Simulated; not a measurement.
## Two states of MgCrF$_{6}$

```xyz
8
Lattice="5.0689 0.1139 -0.0724 -2.4358 4.2264 0.0715 -0.1280 -2.8205 4.1993" Properties=species:S:1:pos:R:3 pbc="T T T"
Cr   -0.1206   -2.8176    4.1988
F    -1.0799    1.6647    3.2396
F     3.9837   -1.6098    3.1540
F     1.9491    0.1171    3.1711
F     3.5202   -0.1394    0.9541
F    -1.4822    3.0698    1.0903
F     0.5021    1.4069    1.0026
Mg    2.4861   -1.3499    2.0670
```

Method: PBE, with U_eff = 6.78 eV on Cr d (all-electron-ortho-atomic projectors); PAW, plane waves to 420 eV, 4×5×4 (shifted by 0, 0.5, 0.5 steps) mesh, fermi-dirac occupations (width 0.0196 eV), atoms fixed.

State A: Cr1 down (collinear spin). State B: no moments (no spin polarisation).

Q: Which state is lower, and how do they differ?

A: State A is lower by 241.7 meV an atom at zero smearing.

```json
{"state": "A", "free energy (meV/atom)": "0.0", "largest moment in a small sphere (μB)": "1.64", "net moment (μB/cell)": "2.00", "gap on mesh (eV)": "1.90", "pressure (GPa)": "13.2", "largest force (eV/Å)": "1.39"}
{"state": "B", "free energy (meV/atom)": "241.7", "largest moment in a small sphere (μB)": "0.00", "net moment (μB/cell)": "0.00", "gap on mesh (eV)": "1.93", "pressure (GPa)": "12.5", "largest force (eV/Å)": "1.34"}
```

Origin: a strained cell with displaced atoms, so it need not be a known compound. Caveats: an odd or shifted mesh can miss the band edges, so this level's true gap may be smaller; atoms or cell far from equilibrium.

Run times: of two timed runs behind this (inputs of 8 atoms), the shorter needed 33 s of wall time and the longer 51 s, on one thread (processor not recorded). The program was a development build.
